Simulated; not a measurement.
Computed with DFT PBE, scalar-relativistic, plane waves, PAW. All cells share a 420 eV cutoff and Γ-centred k meshes spaced about 0.3 Å⁻¹ or finer (0.25 for metals, 2π included). No spin polarisation.

Temperature and zero-point effects are left out.

Two forms of Ga3SbSe4 were relaxed alike.

A.

```
CELL_PARAMETERS angstrom
3.93723 0.00000 0.00000
-1.96861 3.40974 0.00000
0.00000 0.00000 16.88780
ATOMIC_POSITIONS crystal
Ga 0.33333 0.66667 0.60173
Ga 0.33333 0.66667 0.45495
Ga 0.66667 0.33333 0.20315
Sb 0.00000 0.00000 0.99201
Se 0.33333 0.66667 0.10998
Se 0.66667 0.33333 0.89832
Se 0.00000 0.00000 0.66755
Se 0.00000 0.00000 0.38832
```

B.

```
CELL_PARAMETERS angstrom
4.05602 0.00000 0.00000
0.00000 4.05602 0.00000
0.00000 0.00000 11.35910
ATOMIC_POSITIONS crystal
Ga 0.50000 0.50000 0.74015
Ga 0.00000 0.00000 0.50000
Ga 0.50000 0.50000 0.25986
Sb 0.00000 0.00000 0.00000
Se 0.00000 0.00000 0.25118
Se 0.50000 0.50000 0.00000
Se 0.00000 0.00000 0.74882
Se 0.50000 0.50000 0.50000
```

**Question.** Which is lower in energy, and by how much?

**Answer.** A is lower, by 120 meV/atom. A has space group P3m1 (No. 156), 28.3 Å³/atom and a gap of 0.10 eV on its mesh; B has Ga and Sb ordered on rock salt sites, space group P4/mmm (No. 123), 23.4 Å³/atom and no gap. Counting Se atoms around Ga and Sb (those within 1.25 times the shortest such distance or 1.15 times the sum of covalent radii, 1.27 where that leaves under three; a plus sign parts nearer from farther groups), A has Ga 3, Sb 3+3 and B has Ga 6, Sb 6. In A, around Ga on its first site lie 1 Ga at 2.48 Å and 3 Se at 2.53 Å; around Sb lie 3 Se at 2.77 Å and 3 Se at 3.02 Å; Se on its first site is surrounded by 3 Ga at 2.76 Å and 3 Sb at 3.02 Å; 5 more sites not described. In B, around Ga on a site of symmetry 4mm lie 6 Se at 2.73–2.95 Å; Sb is surrounded by 6 Se at 2.85–2.87 Å; Se on a site of symmetry 4mm is surrounded by 5 Ga at 2.83–2.87 Å and 1 Sb at 2.85 Å; 3 more sites not described. Both come from trial cells of a structure search.

No dispersion correction is applied, so the spacing and binding between layers, chains or molecules are poorly described (P3m1), and this can change margins and order among such cells. Spin–orbit coupling, which can matter for Sb, is left out. Kohn–Sham gaps at this level usually fall short of measured ones. The missing spin–orbit coupling can work the other way here. Small gaps are read on the mesh alone, and bands can cross between its points. With atoms moved at random, A came back. B had no clear such test and can be a saddle point.

Time and hardware: of two of the runs behind this (PBE cell relaxation; inputs of 8 atoms), the shorter needed 5.5 min of wall time and the longer 22 min, on one thread of Arm Neoverse V1. Launch command: `dft run input.yaml --threads 1 --pin off --max-ram 2560MiB --backend cpu --events-out ev --progress --plain --runs-dir out`. The hosts were shared, so the times are rough. The program was a development build.
